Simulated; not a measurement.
Method: DFT PBE, scalar-relativistic, plane waves, PAW. Cutoff 420 eV, Γ-centred meshes of about 0.25 Å⁻¹ or finer for metals and 0.3 Å⁻¹ for insulators (2π included), Gaussian smearing. No spin polarisation.

Temperature and zero-point effects are left out.

Two forms of Tl₂Te₂S were relaxed alike.

A.

```yaml
crystal:
  lattice:
    - [4.72901, 0.00000, 0.00000]
    - [-2.36450, 4.09544, 0.00000]
    - [0.00000, 0.00000, 18.50577]
  atoms:
    - { symbol: Tl, position: [0.00000, 0.00000, 0.66259] }
    - { symbol: Tl, position: [0.00000, 0.00000, 0.33741] }
    - { symbol: Tl, position: [0.00000, 0.00000, 0.16259] }
    - { symbol: Tl, position: [0.00000, 0.00000, 0.83741] }
    - { symbol: Te, position: [0.66667, 0.33333, 0.02596] }
    - { symbol: Te, position: [0.33333, 0.66667, 0.97404] }
    - { symbol: Te, position: [0.33333, 0.66667, 0.52596] }
    - { symbol: Te, position: [0.66667, 0.33333, 0.47404] }
    - { symbol: S, position: [0.66667, 0.33333, 0.75000] }
    - { symbol: S, position: [0.33333, 0.66667, 0.25000] }
```

B.

```yaml
crystal:
  lattice:
    - [4.76650, -2.92359, 0.00000]
    - [4.76650, 2.92359, 0.00000]
    - [-2.79672, 0.00000, 7.37156]
  atoms:
    - { symbol: Tl, position: [0.84303, 0.84303, 0.95237] }
    - { symbol: Tl, position: [0.65246, 0.65246, 0.39305] }
    - { symbol: Te, position: [0.48840, 0.48840, 0.74396] }
    - { symbol: Te, position: [0.04926, 0.04926, 0.67993] }
    - { symbol: S, position: [0.99108, 0.99108, 0.35469] }
```

**Question.** Which form is favoured at zero pressure, and by what margin per atom?

**Answer.** B is lower, by 61 meV/atom. A has space group P6_3/mmc (No. 194), 35.8 Å³/atom and no gap on its mesh; B has space group Cm (No. 8), 41.1 Å³/atom and no gap. Counting Te or Tl atoms around S (for each partner element, those within 1.25 times its shortest distance or 1.15 times the sum of covalent radii, where it is the nearest in units of that sum or under 1.3; a plus sign parts groups by distance over the sum of covalent radii; the shortest distance is added where it exceeds 1.18 times the sum of covalent radii), A has S 6 from 3.2 Å and B has S 1+4. A holds Te–Te nets (shortest 2.89 Å); in B the shortest Te–Te distance is 3.06 Å, near bonding range too. The lower one is the more open, so pressure narrows the difference. In A, Tl is surrounded by 3 S at 3.17 Å, 1 Tl at 3.24 Å and 3 Te at 3.72 Å; Te is surrounded by 3 Te at 2.89 Å and 3 Tl at 3.72 Å; S is surrounded by 6 Tl at 3.17 Å. In B, Tl on its first site has 1 S at 2.98 Å, 1 Te at 3.19 Å and 1 Te at 3.39 Å; Te on its first site is surrounded by 2 Te at 3.06 Å, 1 Tl at 3.19 Å, 1 Tl at 3.63 Å and 2 Tl at 3.84 Å; S is surrounded by 1 Te at 2.42 Å, 1 Tl at 2.98 Å and 3 Tl at 3.27–3.35 Å; 2 more sites not described. Both come from trial cells of a structure search, whose lowest cell (P1, 40.0 Å³/atom) lies 20 meV/atom below the lower of the two.

These runs have no spin–orbit coupling, which can matter for Te and Tl. The zero gap of Cm may come from the functional, which often closes small gaps. With atoms moved at random, B (by 20 meV/atom) fell into a lower structure. A had no clear such test and can be a saddle point. Some structure types and database cells were kept out of the candidates from the start, so a known form may be missing.

Wall-clock times, where recorded: PBE cell relaxation (3 runs, 5 to 10 atoms), 4 to 9.1 min each on one thread; PBE phonon run, 16 min on 3 threads. They ran on Arm Neoverse V1. Launch command of the longest: `dft run input.yaml --threads 3 --pin off --max-ram 7680MiB --backend cpu --events-out ev --progress --plain --runs-dir out`. Each time covers all that its run computed. The hosts were shared, so the times are rough. The program was a development build.
